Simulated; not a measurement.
Crystal: AgAu.

```
CELL_PARAMETERS angstrom
2.91800 0.00000 0.00000
0.00000 2.91800 0.00000
0.00000 0.00000 4.18952
ATOMIC_POSITIONS crystal
Ag 0.00000 0.00000 0.00000
Au 0.50000 0.50000 0.50000
```

The cell was built by a generator and needn't be a form met in nature.

```yaml
Program: an electronic-structure code
Task: single point
Functional: PBE
Potentials_or_basis: all-electron LAPW, scalar-relativistic
Cutoff: 241 eV (chosen from the basis error)
Basis_error_allowed: 0.001 eV/atom
k_mesh: 9 × 9 × 6
Occupations: fermi-dirac, width 0.05 eV
Spin: no spin polarisation
```

On this cell: pressure 0.0 GPa; largest force under 0.003 eV/Å; band gap on the k mesh none (metal or under the smearing width).

The same run follows on a disturbed copy (atoms moved at random, drawn with an rms of 0.05 Å):

```
Ag Au
1.0
     2.91800    0.00000    0.00000
     0.00000    2.91800    0.00000
     0.00000    0.00000    4.18952
Ag Au
1 1
Direct
  0.99204 0.00274 0.01126
  0.50222 0.51215 0.49325
```

Problem. What does the disturbed cell give?

Solution. The energy (extrapolated to zero smearing) moves by +8.7 meV/atom; pressure 0.4 GPa; largest force 0.425 eV/Å; band gap on the k mesh none (metal or under the smearing width).

Forces on the atoms (eV/Å):
```
Ag   0.067  0.062 -0.415
Au  -0.067 -0.062  0.415
```

Stress tensor (GPa, compression positive):
```
 0.16  0.03 -0.17
 0.03  0.16 -0.15
-0.17 -0.15  1.01
```

Time and hardware: of two timed runs behind this (PBE single point; inputs of 2 atoms), the shorter took 52 s of wall time and the longer 4.8 min, on one thread of Intel Xeon at 2.5 GHz (Skylake/Cascade Lake). Launch command: `dft run input.yaml --threads 1 --pin off --max-ram 3072MiB --backend cpu --events-out ev --progress --plain --runs-dir out`. The hosts were shared, and the program was a development build.
